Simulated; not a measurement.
Relaxing Ba₃As

Theory: DFT PBE, scalar-relativistic, plane waves, PAW. Cutoff 420 eV, Γ-centred k mesh, Gaussian smearing, no spin polarisation in the final step.

Ba₃As was placed on the Li3N structure type (P6/mmm, No. 191), with As in place of N, Ba in place of Li, at a guessed volume.

```
Ba As
1.0
     5.35077    0.00000    0.00000
    -2.67539    4.63391    0.00000
     0.00000    0.00000    5.64719
Ba As
3 1
Direct
  0.00000 0.00000 0.50000
  0.33333 0.66667 0.00000
  0.66667 0.33333 0.00000
  0.00000 0.00000 0.00000
```

Cell and atoms relax at zero pressure; the relaxation can't lower the symmetry of the start. After a coarse first stage the cell is made exact in the group found at 0.06 Å.

The zero of energy is the elements' standard structures at the same level; no fitted shifts are applied.

Task: Describe the relaxed structure.

Result: It keeps P6/mmm (No. 191). The result has the Li3N structure. Conventional cell: a = 5.948 Å, c = 6.491 Å. Ba on Wyckoff site b (1 atom of the primitive cell) has 2 As at 3.25 Å; Ba on Wyckoff site c (2 atoms of the primitive cell) is coordinated by 3 As at 3.43 Å and 3 Ba at 3.43 Å; As has 8 Ba at 3.25–3.43 Å.

```xyz
4
Lattice="5.9479 0.0000 0.0000 -2.9740 5.1510 0.0000 0.0000 0.0000 6.4911" Properties=species:S:1:pos:R:3 pbc="T T T"
Ba    0.0000    0.0000    3.2455
Ba    0.0000    3.4340    0.0000
Ba    2.9740    1.7170    0.0000
As    0.0000    0.0000    0.0000
```

Task: What are its volume, energy, density and gap?

Result: The volume per atom is 49.72 Å³, the density is 4.07 g/cm³ and the energy over the elements is -0.41 eV/atom. The gap on the 12×12×8 mesh is 0 eV (a metal).

The final run used a 12×12×8 mesh on its 4-atom cell and 0.10 eV smearing. For metals, differences of a few meV/atom aren't resolved. Symmetry constrained the relaxation, so the result can be a saddle point.

Cost: 3 runs of about 3.8 core-minutes in all, on Intel Xeon Platinum 8259CL (Skylake/Cascade Lake) (shared hosts).